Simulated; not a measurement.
The calculation used an electronic-structure code, DFT PBE, scalar-relativistic, plane waves, PAW. Settings: cutoff 420 eV, Γ-centred meshes spaced at most about 0.3 Å⁻¹, and about 0.25 Å⁻¹ or finer for metals (2π included), Gaussian smearing. No spin polarisation.

Each guess is relaxed in cell and atoms at zero pressure, on a coarse mesh first where it starts far from rest and then on a converged one. The steps can't lower the symmetry of the start, but it can rise. Energies are static (0 K, no zero-point motion).

Two unrelaxed guesses for CsLi3P2:

A.

```
CELL_PARAMETERS angstrom
3.57450 2.06374 3.13808
-3.57450 2.06374 3.13808
0.00000 -4.12748 3.13808
ATOMIC_POSITIONS crystal
Cs 0.50000 0.50000 0.50000
Li 0.00000 0.00000 0.50000
Li 0.50000 0.00000 0.00000
Li 0.00000 0.50000 0.00000
P 0.22668 0.22668 0.22668
P 0.77332 0.77332 0.77332
```

B.

```
CELL_PARAMETERS angstrom
5.64216 0.00000 0.00000
-2.82108 4.88626 0.00000
0.00000 0.00000 4.70161
ATOMIC_POSITIONS crystal
Cs 0.00000 0.00000 0.00000
Li 0.50000 0.00000 0.50000
Li 0.00000 0.50000 0.50000
Li 0.50000 0.50000 0.50000
P 0.33333 0.66667 0.00000
P 0.66667 0.33333 0.00000
```

**Question.** Do they relax into the same structure? If not, which is lower?

**Answer.** No. A ends lower, by 53 meV/atom. A: R-3m at 23.1 Å³/atom → R-3m at 28.7 Å³/atom; B: P6/mmm at 21.6 Å³/atom → P6/mmm at 22.1 Å³/atom. Counting P atoms around Cs and Li (those within 1.25 times the shortest such distance or 1.15 times the sum of covalent radii, 1.27 where that leaves under three), the end of A has Cs 2, Li 2 and the end of B has Cs 6, Li 4. The end of A holds P–P pairs (shortest 2.30 Å); in the end of B the shortest P–P distance is 3.18 Å. End of A. Conventional cell: a = 8.090 Å, c = 9.113 Å. Around Cs lie 2 P at 3.41 Å and 12 Li at 3.83–4.04 Å; around Li lie 2 P at 2.36 Å, 2 P at 3.55 Å, 8 Li at 3.83–4.04 Å and 4 Cs at 3.83–4.04 Å; around P lie 1 P at 2.30 Å, 3 Li at 2.36 Å and 1 Cs at 3.41 Å. End of B. Conventional cell: a = 6.937 Å, c = 3.181 Å. Cs has 2 Cs at 3.18 Å, 12 Li at 3.82 Å and 6 P at 4.01 Å; Li has 4 P at 2.56 Å, 2 Li at 3.18 Å, 4 Li at 3.47 Å and 4 Cs at 3.82 Å; P has 6 Li at 2.56 Å and 2 P at 3.18 Å.

Ends held by symmetry can be saddle points.
